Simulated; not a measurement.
Computed with DFT PBE, scalar-relativistic, plane waves, PAW. Settings: cutoff 420 eV, Γ-centred meshes spaced at most about 0.3 Å⁻¹, and about 0.25 Å⁻¹ or finer for metals (2π included), Gaussian smearing. No spin polarisation.

Temperature and zero-point effects are left out.

Two relaxed structures of Ta4In:

A. Space group I4/mmm (No. 139), tetragonal, a = 3.450 Å, c = 15.869 Å. Ta on its first site is surrounded by 8 Ta at 2.86–2.92 Å, 1 Ta at 3.10 Å, 1 In at 3.17 Å and 4 Ta at 3.45 Å; Ta on its second site has 4 Ta at 2.86 Å, 4 In at 2.96 Å, 1 Ta at 3.10 Å and 5 Ta at 3.35–3.45 Å; In has 8 Ta at 2.96 Å, 2 Ta at 3.17 Å and 4 In at 3.45 Å.

B. Space group Cmme (No. 67), orthorhombic, a = 3.364 Å, b = 4.808 Å, c = 23.837 Å. Ta on its first site is surrounded by 8 Ta at 2.85–2.93 Å and 6 Ta at 3.33–3.36 Å; Ta on its second site has 8 Ta at 2.85–2.93 Å and 6 Ta at 3.33–3.36 Å; Ta on its third site is surrounded by 8 Ta at 2.80–2.93 Å and 6 Ta at 3.29–3.36 Å; Ta on its fourth site is surrounded by 6 Ta at 2.80–2.93 Å, 2 In at 3.01 Å, 4 Ta at 3.29–3.36 Å and 2 In at 3.46 Å; around In lie 4 In at 2.93 Å, 2 Ta at 3.01 Å, 4 In at 3.32–3.36 Å, 2 Ta at 3.46 Å and 2 In at 3.73 Å.

**Question.** Which is lower in energy, and by how much?

**Answer.** A is lower, by 38 meV/atom. A has Ta and In ordered on bcc sites, space group I4/mmm (No. 139), 18.9 Å³/atom and no gap on its mesh; B has space group Cmme (No. 67), 19.3 Å³/atom and no gap. Counting all near atoms (those within 1.25 times the shortest distance at each site; a plus sign parts nearer from farther groups; a slash parts the counts of unlike sites), A has Ta 14, In 14 and B has Ta 14/8+6, In 6+6. Even the lower one lies +0.06 eV/atom against the reference forms of the elements (uncorrected), so neither is stable at this level. Both come from invented guesses.

These runs have no spin–orbit coupling, which can matter for Ta. Cells relaxed within their symmetry can be saddle points.
